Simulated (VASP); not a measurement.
Write the native input for VASP 6.6.1 that does the following.

* Task: relaxation of cell and atoms
* Functional: PBEsol
* Potentials or basis: VASP PAW PBE potentials, release 64 (Rh_pv, Pt)
* Cutoff: 600 eV
* k mesh: 9 × 9 × 9
* Occupations: fermi-dirac, width 0.05 eV
* Spin: no spin polarisation
* Further INCAR settings: ALGO = Normal; EDIFF = 1e-06; IBRION = 2; EDIFFG = -0.005; NSW = 60; ISIF = 3

The structure of PtRh lies in POSCAR:

```
PtRh
1.0
    0.0000000000      2.5833300000      2.5833300000
    2.5833300000      0.0000000000      2.5833300000
    2.5833300000      2.5833300000      0.0000000000
Rh Pt
1 1
Direct
    0.5000000000      0.5000000000      0.5000000000
    0.0000000000      0.0000000000      0.0000000000
```

The cell was built by a generator and needn't be a form met in nature.

The input as run:

INCAR

```
  ALGO = Normal
  EDIFF = 1E-6
  EDIFFG = -0.005
  ENCUT = 600
  GGA = PS
  IBRION = 2
  ISIF = 3
  ISMEAR = -1
  LASPH = T
  LCHARG = F
  LREAL = F
  LWAVE = F
  NELM = 60
  NSW = 60
  PREC = Accurate
  PSTRESS = 0
  SIGMA = 0.05
```

KPOINTS

```
k-points
0
Gamma
  9 9 9
```

Potentials or basis: VASP PAW PBE potentials, release 64 (Rh_pv, Pt).

Run with:

```bash
$ cat potpaw_PBE.64/Rh_pv/POTCAR potpaw_PBE.64/Pt/POTCAR > POTCAR
$ mpirun -np 1 vasp_std > vasp.out
```

Results of the run:

| Quantity | Value |
| --- | --- |
| Relaxed volume | 16.52 Å³/atom |
| Relaxed cell | a = 3.602 Å, b = 3.602 Å, c = 3.602 Å, α = 60.00°, β = 60.00°, γ = 60.00° |
| Space group after relaxing (to 0.05 Å) | Fm-3m (No. 225) |
| Energy gained by relaxing | 19.3 meV/atom |
| Ionic steps | 4 |
| Pressure after relaxing | 0.0 GPa |
| Band gap on the k mesh | none (metal or under the smearing width) |

Caveat: the PAW data sets were made with another functional, which shifts forces and pressure a little.

Run time: 64 s on 1 thread of Intel(R) Xeon(R) Platinum 8259CL CPU @ 2.50GHz (Skylake/Cascade Lake), on a shared host, peak memory 0.19 GiB.
